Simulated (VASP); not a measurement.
## SiGe: single point with PBE

The system is SiGe.

```
Ge Si
1.0
     3.68624    0.00000    0.00000
    -1.84312    3.19238    0.00000
     0.00000    0.00000    6.13068
Ge Si
2 2
Direct
  0.00000 0.00000 0.00000
  0.00000 0.00000 0.50000
  0.33333 0.66667 0.25000
  0.66667 0.33333 0.75000
```

The cell was built by a generator and needn't be a form met in nature.

```
Program             : VASP 6.6.1
Task                : single point
Functional          : PBE
Potentials or basis : VASP PAW PBE potentials, release 64 (Ge_d, Si)
Cutoff              : 520 eV
k mesh              : 6 × 6 × 4, shifted
Occupations         : fermi-dirac, width 0.02 eV
Spin                : no spin polarisation
```

The pressure is 2.9 GPa. The band gap on the k mesh is none (metal or under the smearing width).

Stress tensor (GPa, compression positive):
```
0.84 0.00 0.00
0.00 0.84 0.00
0.00 0.00 6.94
```

Levels at points of the mesh, in eV from the Fermi level:
```csv
k point,band 13,band 14,band 15,band 16,band 17,band 18,band 19,band 20,band 21,band 22
"(0.00, 0.00, 0.12)",-8.12,-0.39,-0.29,-0.29,1.29,1.34,1.34,3.05,3.05,3.20
```

Wall time 15 s on 1 thread of Intel(R) Xeon(R) 6975P-C (Granite Rapids) (shared host), peak memory 0.18 GiB.
